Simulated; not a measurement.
The calculation used DFT PBE, scalar-relativistic, plane waves, PAW. All cells share a 420 eV cutoff and Γ-centred k meshes spaced at most about 0.3 Å⁻¹ (2π included). No spin polarisation.

All energies are static (0 K, no zero-point motion).

Two forms of Ga2B3As5 were relaxed alike.

1.

Space group I-4m2 (No. 119). a = 3.625 Å, b = 3.625 Å, c = 26.517 Å, α = 90.00°, β = 90.00°, γ = 90.00°
```tsv
atom	site	symmetry	x	y	z
Ga	4e	2mm.	0.5000	0.5000	0.1913
B	4e	2mm.	0.5000	0.5000	0.4120
B	2b	-4m2	0.5000	0.5000	0.0000
As	2d	-4m2	0.5000	0.0000	0.2500
As	4f	2mm.	0.0000	0.5000	0.3685
As	4f	2mm.	0.5000	0.0000	0.4561
```

2.

Space group I-4m2 (No. 119). a = 3.623 Å, b = 3.623 Å, c = 26.562 Å, α = 90.00°, β = 90.00°, γ = 90.00°
```
atom  site  symmetry       x       y       z
  Ga    4e      2mm.  0.5000  0.5000  0.3969
   B    2b      -4m2  0.5000  0.5000  0.0000
   B    4e      2mm.  0.5000  0.5000  0.2060
  As    4f      2mm.  0.0000  0.5000  0.0436
  As    4f      2mm.  0.5000  0.0000  0.1626
  As    2c      -4m2  0.0000  0.5000  0.2500
```

Question: Which placement of the atoms is lower in energy, and by how much?

Answer: Cell 1 is lower, by 12 meV/atom. The two share one framework of sites and differ in which element sits where. Cell 1 has Ga and B ordered on zinc blende sites, space group I-4m2 (No. 119), 17.4 Å³/atom and a gap of 0.27 eV on its mesh; cell 2 has Ga and B ordered on zinc blende sites, space group I-4m2 (No. 119), 17.4 Å³/atom and a gap of 0.43 eV. Counting As atoms around B and Ga (those within 1.25 times the shortest such distance or 1.15 times the sum of covalent radii, 1.27 where that leaves under three), cell 1 and cell 2 both have Ga 4, B 4. In cell 1, Ga has 4 As at 2.39–2.41 Å; B on a site of symmetry 2mm has 4 As at 2.15–2.16 Å; As on a site of symmetry -4m2 has 4 Ga at 2.39 Å; 3 more sites not described. In cell 2, around Ga lie 4 As at 2.40 Å; around B on a site of symmetry -4m2 lie 4 As at 2.15 Å; As on a site of symmetry 2mm has 2 B at 2.15 Å and 2 Ga at 2.40 Å; 3 more sites not described. Both come from invented guesses.

Kohn–Sham gaps at this level usually fall short of measured ones. Cells relaxed within their symmetry can be saddle points.
